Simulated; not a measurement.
# Mg5NiS6: rattling a relaxed structure

The structure comes from a generated guess, relaxed at this level; another structure or a mixture of phases may lie lower.

Level of theory: DFT PBE, scalar-relativistic, plane waves, PAW. Plane waves to 420 eV, a k mesh through Γ of 12×12×2 on the computed 12-atom cell and Gaussian smearing (0.02 eV); collinear spin from starting moments 0.0 0.0 0.0 0.0 0.0 1.4 0.2 0.2 0.0 0.0 0.0 0.0 μB.

The cell below (12 atoms, space group P-3m1 (No. 164)) is relaxed within its symmetry.

```cif
data_structure
_symmetry_space_group_name_H-M 'P 1'
_symmetry_Int_Tables_number 1
_cell_length_a 3.6633
_cell_length_b 3.6633
_cell_length_c 17.7951
_cell_angle_alpha 90.000
_cell_angle_beta 90.000
_cell_angle_gamma 120.000
_cell_volume 206.81
loop_
_atom_site_label
_atom_site_type_symbol
_atom_site_fract_x
_atom_site_fract_y
_atom_site_fract_z
_atom_site_occupancy
Mg1 Mg 0.33333 0.66667 0.84088 1
Mg2 Mg 0.66667 0.33333 0.67051 1
Mg3 Mg 0.00000 0.00000 0.50000 1
Mg4 Mg 0.33333 0.66667 0.32949 1
Mg5 Mg 0.66667 0.33333 0.15912 1
Ni1 Ni 0.00000 0.00000 0.00000 1
S1 S 0.66667 0.33333 0.92743 1
S2 S 0.33333 0.66667 0.07257 1
S3 S 0.00000 0.00000 0.75570 1
S4 S 0.33333 0.66667 0.58523 1
S5 S 0.66667 0.33333 0.41477 1
S6 S 0.00000 0.00000 0.24430 1
```

For the test it was strained at random (σ = 1.5 % a component), the atoms were moved at random (σ = 0.15 Å), and all was relaxed again on a coarse 6×6×1 mesh (in the run’s order of axes) with 0.10 eV smearing, with no symmetry imposed.

No Hubbard U is applied to the 3d shell of Ni. Another magnetic order may lie lower.

Question: Does it come back?

Answer: It returns, within 1 meV/atom of the unmoved cell on that mesh and with the same symmetry when read at 0.1 Å. No instability shows in this cell; modes of other wave vectors, which need another repeat, aren't tested.

Wall-clock times with 12 atoms in the input, where recorded: PBE single point, 9.8 s; PBE cell relaxation (2 runs), 86 s to 3.2 min each. They ran on 4 threads of Intel Xeon at 2.5 GHz (Skylake/Cascade Lake). Launch command: `dft run input.yaml --threads 4 --pin off --max-ram 8192MiB --backend cpu --events-out ev --progress --plain --runs-dir out`. This isn't a like-for-like benchmark. The hosts were shared with other jobs. The program was a development build.
